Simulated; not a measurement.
Cu Kα1 powder pattern (kinematic, no thermal factors).
```csv
2θ (°),relative intensity
14.29,18
17.47,6
20.07,5
20.47,4
22.65,7
26.73,5
27.04,4
32.04,3
32.57,3
33.90,6
35.37,1
36.73,2
37.19,100
38.33,4
40.78,38
41.00,74
43.83,1
44.68,1
45.47,1
46.05,1
46.24,2
46.62,1
47.53,49
48.47,2
48.84,2
49.61,2
50.16,2
57.53,1
62.71,1
64.38,19
64.69,19
65.15,1
68.22,16
72.17,14
74.39,12
74.83,6
75.69,12
86.09,9
86.37,9
88.35,4
88.91,8
89.75,15
```

The pattern is computed from a structure relaxed with DFT PBE, scalar-relativistic, plane waves, PAW. No spin polarisation. Its elements are Ge, Ta, Ti.

Question: Give the structure.

Answer: TaTi3Ge8.
Space group C222 (No. 21). a = 8.671 Å, b = 8.843 Å, c = 5.071 Å, α = 90.00°, β = 90.00°, γ = 90.00°
```json
{"atom": "Ti", "site": "2a", "symmetry": "222", "x": "0.0000", "y": "0.0000", "z": "0.0000"}
{"atom": "Ti", "site": "4k", "symmetry": "..2", "x": "0.2500", "y": "0.7500", "z": "0.2524"}
{"atom": "Ta", "site": "2c", "symmetry": "222", "x": "0.5000", "y": "0.0000", "z": "0.5000"}
{"atom": "Ge", "site": "4f", "symmetry": "2..", "x": "0.8325", "y": "0.0000", "z": "0.5000"}
{"atom": "Ge", "site": "4e", "symmetry": "2..", "x": "0.3321", "y": "0.0000", "z": "0.0000"}
{"atom": "Ge", "site": "8l", "symmetry": "1", "x": "0.4156", "y": "0.7483", "z": "0.7537"}
```

A pattern alone doesn't exclude other cells with like lines; this is the one computed.

It was reached by relaxing an invented guess, and it needn't be the stable form of this composition.

Wall time of the runs with 12 atoms in the input, where recorded: PBE single point, 3.4 min; PBE cell relaxation, 4.1 min. They ran on 4 threads of Intel Xeon at 2.7 GHz. Launch command: `dft run input.yaml --threads 4 --pin off --max-ram 8192MiB --backend cpu --events-out ev --progress --plain --runs-dir out`. Each time covers all that its run computed. The hosts were shared, and the program was a development build.
